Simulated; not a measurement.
Rocksalt CsH, relaxed with r2SCAN in a plane-wave code. It is cubic, Fm-3m (No. 225); conventional cell a = 6.379 Å, 32.44 Å³ an atom. Around Cs lie 6 H at 3.19 Å; around H lie 6 Cs at 3.19 Å.

The axes x, y and z are those of this cell:
```xyz
2
Lattice="0.0000 3.1893 3.1893 3.1893 0.0000 3.1893 3.1893 3.1893 0.0000" Properties=species:S:1:pos:R:3 pbc="T T T"
Cs    0.0000    0.0000    0.0000
H     3.1893    3.1893    3.1893
```

Unstrained: With PBE the gap is 2.332 eV and direct, at L. The r2SCAN gap is direct at L: 2.682 eV. With HSE06 the gap is 3.261 eV and direct, at L. Meshes: PBE 8×8×8, r2SCAN 8×8×8, HSE06 6×6×6. Strains are changes of length per length. After each strain the atoms were relaxed again with r2SCAN within the symmetry that the strain leaves, so tilts or polar shifts that break it weren't tested; points keep the names that they have in the unstrained zone. No spin polarisation and no zero-point or thermal motion.

Q: One strain changed the r2SCAN stress by xx -0.90, yy -0.90, zz +0.02 GPa (compression positive) and the gap by +0.061 eV (PBE), +0.062 eV (r2SCAN), +0.049 eV (HSE06). Which kind of strain was it, and roughly how large?

A: Epitaxial +4.51 % in the xy plane, free normal strain -0.94 %. The pattern of the stress gives the kind; the size needs the stiffness, so it is an estimate.

Q: Apply biaxial +2.17 % in x and y, z held. How far does the gap move, against the unstrained cell?

A: PBE: the gap goes from 2.332 to 2.373 eV (+0.041 eV). r2SCAN: the gap goes from 2.682 to 2.723 eV (+0.041 eV). HSE06: the gap goes from 3.261 to 3.295 eV (+0.034 eV). The r2SCAN energy rises by 2.3 meV an atom.

Spin-orbit coupling is left out.

Wall times with 2 atoms in the input: PBE single point (3 runs), 1.5 to 3.8 s each; r2SCAN single point (3 runs), 4.5 to 6.8 s each; HSE06 single point (3 runs), 97 s to 2.2 min each. They ran on 2 to 4 threads of Arm Neoverse N1 (where recorded). Launch command of the longest: `dft run input.yaml --threads 4 --pin off --max-ram 3686MiB --backend cpu --events-out ev --progress --plain --runs-dir out`. The times give a sense of scale, and aren't a controlled comparison. Some hosts were shared with other jobs. The program was a development build.
